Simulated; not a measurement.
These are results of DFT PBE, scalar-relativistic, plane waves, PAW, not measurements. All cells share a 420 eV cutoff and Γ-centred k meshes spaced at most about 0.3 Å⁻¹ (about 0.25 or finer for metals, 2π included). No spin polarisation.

Each guess is relaxed in cell and atoms at zero pressure, on a coarse mesh first where it starts far from rest and then on a converged one. The steps can't lower the symmetry of the start, but it can rise. Energies are static (0 K, no zero-point motion).

Two unrelaxed guesses for Ba2Yb2Si:

A.

```yaml
crystal:
  lattice:
    - [4.71685, 0.00000, 0.00000]
    - [-2.35842, 4.08491, 0.00000]
    - [0.00000, 0.00000, 8.07473]
  atoms:
    - { symbol: Ba, position: [0.33333, 0.66667, 0.88300] }
    - { symbol: Ba, position: [0.66667, 0.33333, 0.11700] }
    - { symbol: Yb, position: [0.33333, 0.66667, 0.39623] }
    - { symbol: Yb, position: [0.66667, 0.33333, 0.60377] }
    - { symbol: Si, position: [0.00000, 0.00000, 0.00000] }
```

B.

```yaml
crystal:
  lattice:
    - [4.92631, 0.00000, 0.00000]
    - [-2.46315, 4.26631, 0.00000]
    - [0.00000, 0.00000, 6.28298]
  atoms:
    - { symbol: Ba, position: [0.33333, 0.66667, 0.00000] }
    - { symbol: Ba, position: [0.66667, 0.33333, 0.00000] }
    - { symbol: Yb, position: [0.00000, 0.00000, 0.71592] }
    - { symbol: Yb, position: [0.00000, 0.00000, 0.28408] }
    - { symbol: Si, position: [0.00000, 0.00000, 0.00000] }
```

Task: Which guess leads to the lower structure, and by how much?

Result: A ends lower, by 151 meV/atom. A: P-3m1 at 31.1 Å³/atom → P-3m1 at 44.7 Å³/atom; B: P6/mmm at 26.4 Å³/atom → P6/mmm at 56.8 Å³/atom. Counting Ba or Yb atoms around Si (for each partner element, those within 1.25 times its shortest distance or 1.15 times the sum of covalent radii, where it is the nearest in units of that sum or under 1.3), the end of A has Si 6 and the end of B has Si 8. End of A. Conventional cell: a = 5.472 Å, c = 8.619 Å. Around Ba lie 3 Si at 3.35 Å, 3 Yb at 3.82 Å, 3 Ba at 3.86 Å and 2 Yb at 4.26–4.36 Å; around Yb lie 3 Yb at 3.81 Å, 3 Ba at 3.82 Å, 2 Ba at 4.26–4.36 Å and 3 Si at 4.53 Å; Si has 6 Ba at 3.35 Å and 6 Yb at 4.53 Å. End of B. Conventional cell: a = 5.841 Å, c = 9.609 Å. Ba has 3 Ba at 3.37 Å, 3 Si at 3.37 Å and 6 Yb at 4.43 Å; Yb has 1 Si at 2.87 Å, 1 Yb at 3.87 Å and 6 Ba at 4.43 Å; Si has 2 Yb at 2.87 Å and 6 Ba at 3.37 Å.

Ends held by symmetry can be saddle points. Even the lowest of the cells shown lies +0.20 eV/atom against the elements. The 4f shell of Yb is treated without a Hubbard U.

Some structure types and database cells were kept out of the candidates from the start, so a known form may be missing.
